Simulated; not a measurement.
# NaScSe2 (NaFeO2 type): other levels of theory at one geometry, part 2 of 3

Task: rerun one cell of NaScSe2 (NaFeO2 type) with changes to the functional and spin–orbit coupling, and weigh what each level gives against its time.

DFT at several levels, plane waves, PAW. The steps go on from the part before.

## 3. r²SCAN

input.yaml reads:

```yaml
crystal:
  lattice:
    - [1.9703425531, 1.1375778034, 6.9617117481]
    - [-1.9703425531, 1.1375778034, 6.9617117481]
    - [0.0, -2.2751556069, 6.9617117481]
  atoms:
    - { symbol: Na, position: [0.5, 0.5, 0.5] }
    - { symbol: Sc, position: [0.0, 0.0, 0.0] }
    - { symbol: Se, position: [0.2606927287, 0.2606927287, 0.2606927287] }
    - { symbol: Se, position: [0.7393072713, 0.7393072713, 0.7393072713] }
basis:
  ecutwfc: 500
  ecutrho_ratio: 4
kpoints:
  mp_grid: { grid: [10, 10, 10] }
hamiltonian:
  xc: r2scan
scf:
  occupations: { method: gaussian, width: 0.05 }
output:
  forces: true
  stress: true
  eigenvalues: true
  populations: true
  write_density: true
  write_potential: true
  elf: true
  volumetric_format: npy
```

Run with:

```
$ dft run input.yaml --threads 2 --pin off --max-ram 2662MiB --backend cpu --events-out ev --progress --plain --runs-dir out
```

The program printed:

```text
Warning: RAYON_NUM_THREADS=2 ignored (pool sized by the plan → 2); use --threads N
basis.fft_grid_basis auto: the FFT boxes are laid along the combinations [[1, -1, 0], [0, 1, 0], [0, -1, 1]] of the cell's own vectors, 3.941, 7.324 and 3.941 Å long. The dense box has 30×54×30 points. Along the cell's own vectors, as sized, it would have 54×54×54, 3.24 times as many. Of the 12 symmetry operations that the crystal satisfies within crystal.symmetry.tolerance (time reversal apart; of a slab, those that keep its plane) the dense box along the cell's own vectors carries 12, and the one as laid loses 8 of those. basis.fft_grid_basis: typed keeps the cell's own vectors: state it where this run's energies or levels are differenced outside the engine with another run's, or held beside a run that keeps those vectors. Those combinations have planes normal to reciprocal vector 3, as the cell's own vectors have. Each planar average written beside output.write_density, output.write_potential has a row for each plane of the box: 30. The volumetric files lie along those combinations, not along the cell's own vectors: a cube or XSF file states them, and fields.json those of NumPy files.
Engine: dft, aarch64-unknown-linux-gnu
Pseudopotentials: kind: paw
Pseudopotential: Na, paw, valence charge 9, recommended cutoff 500 eV (meta_gga), Na.paw
Pseudopotential: Sc, paw, valence charge 11, recommended cutoff 500 eV (meta_gga), Sc.paw
Pseudopotential: Se, paw, valence charge 16, recommended cutoff 500 eV (meta_gga), Se.paw
Functional definition: r2SCAN
  parameter k0 = 0.174
  parameter k1 = 0.065
  parameter a1 = 4.9479
  exchange = r2scan_x(k0 = k0, k1 = k1, a1 = a1)
  correlation = r2scan_c
Crystal: 4 atoms, lattice volume = 93.625 Å³
Basis set: ecut = 500 eV, 2383 PW (Γ), FFT grids on a1−a2, a2, −a2+a3, exchange–correlation on 120×216×120 points (64 copies of the dense FFT grid, shifted against one another)
Bands: 32, of which v1, the nominal top of the filled ones, is band 26 counted from 1 (25 counted from 0)
Symmetry: 12 space group operations
Space group: R-3m (ITA 166), of the structure as read, at distance tolerance 4.5e-5 Å
k-points: 116 of 1000
Non-local potential: Na, projectors of the file, l = 0: 3, l = 1: 2, l = 2: 1
Non-local potential: Sc, projectors of the file, l = 0: 3, l = 1: 2, l = 2: 3, l = 3: 1
Non-local potential: Se, projectors of the file, l = 0: 2, l = 1: 2, l = 2: 3, l = 3: 1
PAW form: soft (Blöchl's): semilocal exchange-correlation on the pseudo side does not see the compensation charge
PAW frozen core: Na, regenerated for the run's functional (the file was generated under x = pbe(κ = 0.804, μ = 0.2195149727645171), c = pbe(β = 0.06672455060314922))
PAW frozen core: Sc, regenerated for the run's functional (the file was generated under x = pbe(κ = 0.804, μ = 0.2195149727645171), c = pbe(β = 0.06672455060314922))
PAW frozen core: Se, regenerated for the run's functional (the file was generated under x = pbe(κ = 0.804, μ = 0.2195149727645171), c = pbe(β = 0.06672455060314922))
PAW one-centre angular grid: Na, 302 points (default); XC on 339 of its mesh's 2595 points in the sphere
PAW one-centre angular grid: Sc, 590 points (default); XC on 160 Gauss nodes
PAW one-centre angular grid: Se, 590 points (default); XC on 160 Gauss nodes
Initial density: superposition of atomic densities (neutral atoms: chi_scale 0, normalization atom), corrected by the library's trained network
Initial wavefunctions: pseudopotential atomic-orbital guess
Functional: x = r2scan, c = r2scan; τ floored in thin density (d = 2e-4 eV/Å³)
SCF iter   1: F=—  HF=-14592.838219 eV  |F-HF|=—  |Δ(HF+E_count)|=         —  Δρ=1.07e-2  dr2=1.94e-1  dr2_τ=1.81e-2  ethr=1.77e-3  ⟨swp⟩=5.7  Hψ=13042  notcnv=0
preconditioner: auto → Resta (q_TF=auto, 2.474 Å⁻¹)  ε∞=4.1  [insulator: Δε(μ)=1.929 eV  Ē_g=8.662 eV  σ=0.050 eV  W_gap=1.00  n_scr=28 (ndim 8)  ℏωp=15.4 eV  f_vac=0.056  D(μ)=0.00/eV (n_scr^D=0)  ε∞_Penn≈4.1]
SCF iter   2: F=—  HF=-14592.843304 eV  |F-HF|=—  |Δ(HF+E_count)|=   5.08e-3  Δρ=2.43e-3  dr2=3.90e-3  dr2_τ=2.46e-3  ethr=3.74e-4  ⟨swp⟩=3.9  Hψ=8194  notcnv=0  defer=118
SCF iter   3: F=—  HF=-14592.844564 eV  |F-HF|=—  |Δ(HF+E_count)|=   1.26e-3  Δρ=1.30e-3  dr2=1.15e-3  dr2_τ=1.16e-4  ethr=7.49e-6  ⟨swp⟩=2.0  Hψ=5982  notcnv=0  defer=118
SCF iter   4: F=—  HF=-14592.845047 eV  |F-HF|=—  |Δ(HF+E_count)|=   4.83e-4  Δρ=3.17e-4  dr2=5.85e-5  dr2_τ=6.52e-6  ethr=2.21e-6  ⟨swp⟩=2.0  Hψ=5099  notcnv=0  defer=118
SCF iter   5: F=—  HF=-14592.845067 eV  |F-HF|=—  |Δ(HF+E_count)|=   2.04e-5  Δρ=8.99e-5  dr2=6.25e-6  dr2_τ=3.11e-7  ethr=1.12e-7  ⟨swp⟩=2.0  Hψ=6393  notcnv=0  defer=118
SCF iter   6: F=—  HF=-14592.845071 eV  |F-HF|=—  |Δ(HF+E_count)|=   4.09e-6  Δρ=1.51e-5  dr2=2.59e-7  dr2_τ=1.52e-8  ethr=1.20e-8  ⟨swp⟩=2.0  Hψ=4522  notcnv=0  defer=118
SCF iter   7: F=-14592.845072 eV  HF=-14592.845072 eV  |F-HF|=4.74e-9  |Δ(HF+E_count)|=   8.10e-8  Δρ=4.91e-6  dr2=1.68e-8  dr2_τ=5.70e-10  ethr=1.92e-10  ⟨swp⟩=12.1  Hψ=24831  notcnv=0
SCF 1 converged in 7 iterations: F = -14592.845072 eV  dr2 = 1.68e-8
SCF converged after 7 iterations
Free energy (F): -14592.845072 eV
Harris-Foulkes:  -14592.845072 eV  (|F-HF|=4.74e-9)
Internal energy: -14592.845072 eV  (E = F + TS)
E sigma→0 (E₀):  -14592.845072 eV
Fermi energy:    7.569929 eV
--- Per-component energies (eV) ---
  E_band       = -1193.877968
  E_kinetic    = 621.985164
  E_local      = -7130.012625  (includes V_loc(G=0)·N_el)
  E_nonlocal   = -997.625234
  E_hartree    = 3228.444391
  E_xc         = -337.142747
  E_vxc        = -412.878471  (∫ρ·V_xc dr)
  E_paw        = -5079.632416  (= ΣΔE_a)
  E_vpaw       = 243.145261  (= ΣTr[D̂ρ^β])
  E_aug_tail   = -0.000408  (compensation charges beyond the density's cutoff)
  E_vtau       = 24.620914  (kinetic-family band-sum trace: ∫τ·v_τ [+ j·A + Jᵃ·Aᵃ] dr)
  E_ewald      = -4895.066897
  E_core_change = -3.794300  (= ΣΔE_core)
  E_smearing   = -0.000000  (= −TS)
  E_closure    = 0.000000  (closes the sum)
  Σ components = -14592.845072   (vs F -14592.845072, Δ=0.00e0)
--- Forces (eV/Å), atoms counted from 1 ---
  atom   1  Na     0.00000000     0.00000000    -0.00000000
  atom   2  Sc     0.00000000     0.00000000     0.00000000
  atom   3  Se    -0.00000000    -0.00000000     0.02119786
  atom   4  Se     0.00000000     0.00000000    -0.02119786
  max |Σ_I F_I| component: 2.89e-19 eV/Å
--- Stress (GPa, compression-positive) ---
       -0.765131       0.000000       0.000000
        0.000000      -0.765131       0.000000
        0.000000       0.000000      -1.066439
  P = ⅓ Tr σ = -0.8656 GPa (-8.656 kbar)
--- Band table (eV; the first three rows and the last of 116) ---
  k-point 0: bands = ["-46.8112", "-44.8910", "-40.3039", "-40.3039", "-40.3038", "-40.3038", "-40.2974", "-40.2973", "-40.2973", "-40.2973", "-40.2969", "-40.2969", "-22.5061", "-22.4671", "-22.4671", "-17.2245", "-17.2245", "-17.2207", "-6.2260", "-5.3577", "2.7417", "5.0132", "5.0132", "6.2936", "6.7371", "6.7371", "9.0372", "9.0372", "9.2839", "10.8887", "10.9744", "10.9744"]
  k-point 1: bands = ["-46.8111", "-44.8907", "-40.3039", "-40.3038", "-40.3038", "-40.3038", "-40.2974", "-40.2973", "-40.2972", "-40.2972", "-40.2969", "-40.2969", "-22.5048", "-22.4727", "-22.4683", "-17.2262", "-17.2249", "-17.2203", "-6.1558", "-5.3436", "2.8539", "4.7499", "5.0231", "6.1519", "6.3713", "6.5511", "9.0579", "9.2202", "9.3678", "10.6073", "10.9055", "11.3892"]
  k-point 2: bands = ["-46.8110", "-44.8899", "-40.3039", "-40.3038", "-40.3037", "-40.3036", "-40.2974", "-40.2973", "-40.2971", "-40.2971", "-40.2969", "-40.2968", "-22.5014", "-22.4873", "-22.4715", "-17.2306", "-17.2259", "-17.2192", "-5.9632", "-5.3064", "3.1637", "4.2683", "5.0438", "5.0624", "6.1737", "6.2656", "8.9547", "9.5524", "9.6030", "10.3809", "10.8130", "12.3600"]
  k-point 115: bands = ["-46.8112", "-44.8910", "-40.3039", "-40.3039", "-40.3038", "-40.3038", "-40.2974", "-40.2973", "-40.2972", "-40.2972", "-40.2969", "-40.2969", "-22.5061", "-22.4671", "-22.4671", "-17.2245", "-17.2245", "-17.2208", "-6.1159", "-5.5081", "3.5580", "4.8114", "5.0526", "5.0526", "6.6443", "6.6443", "9.0445", "9.0445", "9.4574", "11.0698", "11.0698", "12.3939"]
--- Löwdin populations: 4 sites ---
  site symbol       q [e]
     0     Na      8.3188
     1     Sc     10.0524
     2     Se     16.7599
     3     Se     16.7599
  spilling = 0.002098 (of n_electrons = 52.000000)
```

It took 29 s on 2 threads of Arm Neoverse V2, shared host; peak memory 0.77 GiB.

This gives: volume 23.406 Å³/atom, pressure -0.87 GPa, mesh gap 1.67 eV.

The maps below are laid out on this run's own conventional cell (a, b, c = 3.941, 3.941, 20.885 Å).

Density in a lattice plane of the grid's cell (edges 3.94 and 20.89 Å, at 0.000 of the third edge), which holds Na and Sc and Se.

Ten even steps from ' ' (0.02 e/Å³) to '@' (28.44 e/Å³):
```
            
            
            
            
@@          
            
            
            
            
##          
            
            
            
            
@@          
            
            
            
            
::          
```
Columns run along the first of these edges and rows up along the second, over one cell in 6 and 20 even steps from the bottom left corner. Atoms in the plane (fractional): Na at (1.00, 0.50), Sc at (0.00, 0.00), Se at (1.00, 0.26), Se at (0.00, 0.74).

ELF in the same plane.

Ten even steps from ' ' (0.00) to '@' (0.82):
```
....%%@@%%..
  ::%%@@%%::
            
@@@@::  ::@@
::@@%%  %%@@
@@@@==  ==@@
............
  ::%%@@%%::
    **%%**  
..**      **
    **%%**  
  ::%%@@%%::
............
@@@@==  ==@@
::@@%%  %%@@
@@@@::  ::@@
            
  ::%%@@%%::
....%%@@%%..
  %%  ..  %%
```
Columns run along the first of these edges and rows up along the second, over one cell in 6 and 20 even steps from the bottom left corner. Atoms in the plane (fractional): Na at (1.00, 0.50), Sc at (0.00, 0.00), Se at (1.00, 0.26), Se at (0.00, 0.74).

Both are smooth fields of the valence electrons: close to the nuclei they are not physical.

Outside the cores ELF peaks at 0.84 beside Se, off the lines to its neighbours, 0.9 Å from Se; 0.83 in the shell around Se, 1.0 Å from Se; 0.82 on the Se–Sc line, 1.1 Å from Se.

## 4. PBEsol

Changes to input.yaml since step 3:

```diff
@@ -11,3 +11,3 @@
 basis:
-  ecutwfc: 500
+  ecutwfc: 420
   ecutrho_ratio: 4
@@ -16,3 +16,3 @@
 hamiltonian:
-  xc: r2scan
+  xc: pbesol
 scf:
@@ -24,5 +24 @@
   populations: true
-  write_density: true
-  write_potential: true
-  elf: true
-  volumetric_format: npy
```

Run with:

```
$ dft run input.yaml --threads 2 --pin off --max-ram 2662MiB --backend cpu --events-out ev --progress --plain --runs-dir out
```

The program printed, cut to the lines that bear on the results:

```text
Warning: RAYON_NUM_THREADS=2 ignored (pool sized by the plan → 2); use --threads N
[...]
[... 1 set-up line as earlier in the session ...]
Pseudopotential: Na, paw, valence charge 9, recommended cutoff 420 eV (normal), Na.paw
Pseudopotential: Sc, paw, valence charge 11, recommended cutoff 420 eV (normal), Sc.paw
Pseudopotential: Se, paw, valence charge 16, recommended cutoff 420 eV (normal), Se.paw
Functional definition: PBEsol
[...]
Crystal: 4 atoms, lattice volume = 93.625 Å³
[...]
  atom   4  Se    -0.00000000     0.00000000    -0.17262247
[...]
--- Stress (GPa, compression-positive) ---
       -2.324396       0.000000      -0.000000
        0.000000      -2.324396      -0.000000
       -0.000000      -0.000000      -2.051871
  P = ⅓ Tr σ = -2.2336 GPa (-22.336 kbar)
--- Band table (eV; the first three rows and the last of 116) ---
[...]
--- Löwdin populations: 4 sites ---
  site symbol       q [e]
     0     Na      8.3418
     1     Sc     10.1504
     2     Se     16.6927
     3     Se     16.6927
  spilling = 0.002355 (of n_electrons = 52.000000)
```

It took 9.8 s on 2 threads of Arm Neoverse V2, shared host; peak memory 0.53 GiB.

In short: volume 23.406 Å³/atom, pressure -2.23 GPa, gap on the mesh 1.23 eV.

## 5. LDA

Changes to input.yaml since step 4:

```diff
@@ -16,3 +16,3 @@
 hamiltonian:
-  xc: pbesol
+  xc: lda
 scf:
```

Run with:

```
$ dft run input.yaml --threads 2 --pin off --max-ram 2662MiB --backend cpu --events-out ev --progress --plain --runs-dir out
```

The program printed, cut to the lines that bear on the results:

```text
Warning: RAYON_NUM_THREADS=2 ignored (pool sized by the plan → 2); use --threads N
[...]
[... 4 set-up lines as earlier in the session ...]
Functional definition: SPW92
[...]
Crystal: 4 atoms, lattice volume = 93.625 Å³
[...]
  atom   4  Se    -0.00000000     0.00000000    -0.26810908
[...]
--- Stress (GPa, compression-positive) ---
       -4.327530       0.000000      -0.000000
        0.000000      -4.327530      -0.000000
       -0.000000      -0.000000      -4.114012
  P = ⅓ Tr σ = -4.2564 GPa (-42.564 kbar)
--- Band table (eV; the first three rows and the last of 116) ---
[...]
--- Löwdin populations: 4 sites ---
  site symbol       q [e]
     0     Na      8.3476
     1     Sc     10.1675
     2     Se     16.6824
     3     Se     16.6824
  spilling = 0.002310 (of n_electrons = 52.000000)
```

Run time: 9.5 s. Hardware: 2 threads of Arm Neoverse V2, shared host; peak memory 0.52 GiB.

Read off: volume 23.406 Å³/atom, pressure -4.26 GPa, gap on the mesh 1.17 eV.

[end of part 2 of 3]
